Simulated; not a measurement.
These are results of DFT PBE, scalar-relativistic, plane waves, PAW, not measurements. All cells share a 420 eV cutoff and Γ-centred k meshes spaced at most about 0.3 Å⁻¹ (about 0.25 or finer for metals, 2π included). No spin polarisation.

Each guess is relaxed in cell and atoms at zero pressure, on a coarse mesh first where it starts far from rest and then on a converged one. The steps can't lower the symmetry of the start, but it can rise. Energies are static (0 K, no zero-point motion).

Two unrelaxed guesses for ScInSbP₃:

A.

```xyz
6
Lattice="5.3774 0.0000 0.0000 -2.6887 4.6570 0.0000 0.0000 0.0000 6.4187" Properties=species:S:1:pos:R:3 pbc="T T T"
Sc    2.6888    1.5523    0.0000
In    0.0000    3.1047    3.2094
Sb    0.0000    0.0000    3.2094
P    -1.5449    3.9966    0.0000
P     0.0000    1.3208    0.0000
P     1.5449    3.9966    0.0000
```

B.

```xyz
6
Lattice="4.7428 0.0000 0.0000 -2.3714 4.1074 0.0000 0.0000 0.0000 7.5288" Properties=species:S:1:pos:R:3 pbc="T T T"
Sc    0.0000    2.7383    3.7644
In    0.0000    0.0000    3.7644
Sb    0.0000    2.7383    0.0000
P     2.3714    1.3691    1.1420
P     2.3714    1.3691    6.3868
P     2.3714    1.3691    3.7644
```

Question: Which guess leads to the lower structure, and by how much?

Answer: A ends lower, by 279 meV/atom. A: P-6m2 at 26.8 Å³/atom → P-6m2 at 23.8 Å³/atom; B: P-6m2 at 24.4 Å³/atom → P-6m2 at 24.0 Å³/atom. Counting P or Sb atoms around In and Sc (for each partner element, those within 1.25 times its shortest distance or 1.15 times the sum of covalent radii, where it is the nearest in units of that sum or under 1.3), the end of A has Sc 6, In 3 and the end of B has Sc 5, In 3. The end of A holds P–P units of three or more atoms (shortest 2.36 Å); the end of B holds P–P chains (shortest 2.22 Å). End of A. Conventional cell: a = 5.316 Å, c = 5.832 Å. Around Sc lie 6 P at 2.66 Å; In is surrounded by 3 Sb at 3.07 Å and 6 P at 3.38 Å; Sb has 3 In at 3.07 Å and 6 P at 3.22 Å; around P lie 2 P at 2.36 Å, 2 Sc at 2.66 Å, 2 P at 2.95 Å, 2 Sb at 3.22 Å and 2 In at 3.38 Å. End of B. Conventional cell: a = 4.977 Å, c = 6.724 Å. Sc is surrounded by 3 In at 2.87 Å, 3 P at 2.87 Å, 2 Sb at 3.36 Å and 6 P at 3.63 Å; In has 3 P at 2.87 Å and 3 Sc at 2.87 Å; Sb is surrounded by 6 P at 3.09 Å and 2 Sc at 3.36 Å; around P on a site of symmetry 3m lie 2 P at 2.22–2.29 Å, 3 Sb at 3.09 Å, 3 In at 3.63 Å and 3 Sc at 3.63 Å; 1 more site not described.

Ends held by symmetry can be saddle points. Neither end is the lowest form computed: that has space group P-6m2 (No. 187) and lies 237 meV/atom below the better end. Even the lowest of the cells shown lies +0.06 eV/atom against the elements. Spin–orbit coupling, which can matter for Sb, is left out. Some candidate types were left out of the draw beforehand, so a known form may be missing.
